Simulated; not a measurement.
Notes on KP$_{3}$O$_{8}$

```yaml
crystal:
  lattice:
    - [4.47985, 2.78642, 0.01378]
    - [4.58816, -2.95611, -0.01520]
    - [0.70675, -0.05359, -8.02248]
  atoms:
    - { symbol: P, position: [0.62399, 0.62335, 0.70684] }
    - { symbol: P, position: [0.37908, 0.39055, 0.28657] }
    - { symbol: O, position: [0.22779, 0.21149, 0.44927] }
    - { symbol: O, position: [0.79531, 0.76833, 0.55151] }
    - { symbol: P, position: [0.01409, 0.99008, 0.50874] }
    - { symbol: K, position: [0.00088, 0.98905, 0.99355] }
    - { symbol: O, position: [0.27448, 0.75543, 0.68370] }
    - { symbol: O, position: [0.22009, 0.72929, 0.33006] }
    - { symbol: O, position: [0.73619, 0.23696, 0.32126] }
    - { symbol: O, position: [0.77159, 0.25712, 0.67511] }
    - { symbol: O, position: [0.67912, 0.69596, 0.90651] }
    - { symbol: O, position: [0.30997, 0.31707, 0.10094] }
```

Level: r2SCAN, no spin polarisation; 500 eV; 4×4×3 (shifted by 0.5, 0.5, 0.5 steps) mesh; fermi-dirac occupations (width 0.014 eV); the program, fixed geometry.

Forces: The largest is on O11: 7.16 eV/Å, components (-3.43, 0.50, 6.27). It makes 5° with the line to a nearest neighbour, P1 at 1.76 Å, pointing towards it.
Electronic structure: The gap on the k mesh is 0.46 eV; the mesh may miss the band edges, so the true gap of this level can be smaller.
Band edges: Within 0.7 eV of the edges, the states project mainly on O p (96 %) below the gap and on O p (65 %) and P s (25 %) above it.
Stress: The pressure is -29.0 GPa (compression positive), so with the atoms held at these fractions the cell would first shrink; the forces are large, so a full relaxation may end otherwise. The principal stresses -34.2, -27.2, -25.8 GPa differ, so its shape would change too.

Origin: a known structure type with other elements, at an estimated volume, so it need not be a known compound. Caveats: an odd or shifted mesh can miss the band edges, so this level's true gap may be smaller; atoms or cell far from equilibrium.

Timing: the run behind this (12 atoms in its input) took 2.4 min of wall time on one thread (processor not recorded). The program was a development build.
